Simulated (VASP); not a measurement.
# PbO: relaxed cell and band gap, by functional and dispersion

PbO, P4/nmm (no. 129), 4 atoms in the cell.

| Functional | Dispersion | Volume (Å³/atom) | Change from the starting volume (fraction) | Gap, path and mesh (eV) |
|---|---|---|---|---|
| vdW-DF | in the functional | 23.33 | 0.170 | 1.82 |
| TPSS | D4 | 18.62 | -0.066 | 0.99 |
| rVV10 | in the functional | 20.78 | 0.042 | 1.19 |
| PBE | D2 | 20.96 | 0.051 | 1.34 |

Limits: Spin-orbit coupling is left out, and with elements this heavy it changes the gap.

## Input of the first row

INCAR.step1:
```
SYSTEM = PbO
PREC     = Accurate       ! precision mode
ENCUT    = 600            ! plane-wave cutoff, eV
EDIFF    = 1E-7           ! SCF threshold, eV
ISMEAR   = 0              ! smearing method
SIGMA    = 0.02           ! smearing width, eV
LREAL    = .FALSE.        ! projectors in reciprocal space
LASPH    = .TRUE.         ! aspherical terms in the spheres
GGA_COMPAT= .FALSE.      
ALGO     = Normal         ! electronic algorithm
NELM     = 150            ! most SCF steps
ISIF     = 3              ! what is computed and relaxed
LWAVE    = .FALSE.        ! write WAVECAR
LCHARG   = .FALSE.        ! write CHGCAR
GGA      = RE             ! functional
LUSE_VDW = .TRUE.       
AGGAC    = 0.0          
IBRION   = 2              ! ionic algorithm
EDIFFG   = -0.002         ! ionic threshold
NSW      = 60             ! ionic steps
KPAR     = 4             
```

INCAR.step2, as INCAR.step1 but for:
```
- NSW = 60
+ NSW = 40
```

INCAR.step3, as INCAR.step2 but for:
```
- ISIF = 3
- IBRION = 2
- EDIFFG = -0.002
- NSW = 40
+ ISIF = 2
+ NBANDS = 28
```

KPOINTS:
```
k-points
0
Gamma
  5 5 4
```

KPOINTS_OPT:
```
path GXMGZRAZ,XR,MA
8
line-mode
reciprocal
 0.0000000000  0.0000000000  0.0000000000  G
 0.0000000000  0.5000000000  0.0000000000  X

 0.0000000000  0.5000000000  0.0000000000  X
 0.5000000000  0.5000000000  0.0000000000  M

 0.5000000000  0.5000000000  0.0000000000  M
 0.0000000000  0.0000000000  0.0000000000  G

 0.0000000000  0.0000000000  0.0000000000  G
 0.0000000000  0.0000000000  0.5000000000  Z

 0.0000000000  0.0000000000  0.5000000000  Z
 0.0000000000  0.5000000000  0.5000000000  R

 0.0000000000  0.5000000000  0.5000000000  R
 0.5000000000  0.5000000000  0.5000000000  A

 0.5000000000  0.5000000000  0.5000000000  A
 0.0000000000  0.0000000000  0.5000000000  Z

 0.0000000000  0.5000000000  0.0000000000  X
 0.0000000000  0.5000000000  0.5000000000  R

 0.5000000000  0.5000000000  0.0000000000  M
 0.5000000000  0.5000000000  0.5000000000  A
```

POSCAR.step1:
```
PbO
1.0
    3.9900000000      0.0000000000      0.0000000000
    0.0000000000      3.9900000000      0.0000000000
    0.0000000000      0.0000000000      5.0100000000
Pb O
2 2
Direct
    0.5000000000      0.0000000000      0.7600000000
    0.0000000000      0.5000000000      0.2400000000
    0.5000000000      0.5000000000      0.0000000000
    0.0000000000      0.0000000000      0.0000000000
```

Commands (each step's output is kept before the next begins):
```
cat potpaw_PBE.64/Pb_d/POTCAR potpaw_PBE.64/O/POTCAR > POTCAR
cp INCAR.step1 INCAR
cp POSCAR.step1 POSCAR
mpirun -np 4 vasp_std > vasp.out
cp CONTCAR POSCAR
rm WAVECAR CHG
cp INCAR.step2 INCAR
mpirun -np 4 vasp_std > vasp.out
cp CONTCAR POSCAR
rm WAVECAR CHG
cp INCAR.step3 INCAR
mpirun -np 4 vasp_std > vasp.out
```

Changes of the last row against the first:
```
(all steps)
- GGA = RE
- LUSE_VDW = True
- AGGAC = 0.0
+ GGA = PE
+ IVDW = 1
```

VASP 6.6.1 took 1280 s on 4 cores (Intel Xeon 6975P-C (Granite Rapids)), a shared host.
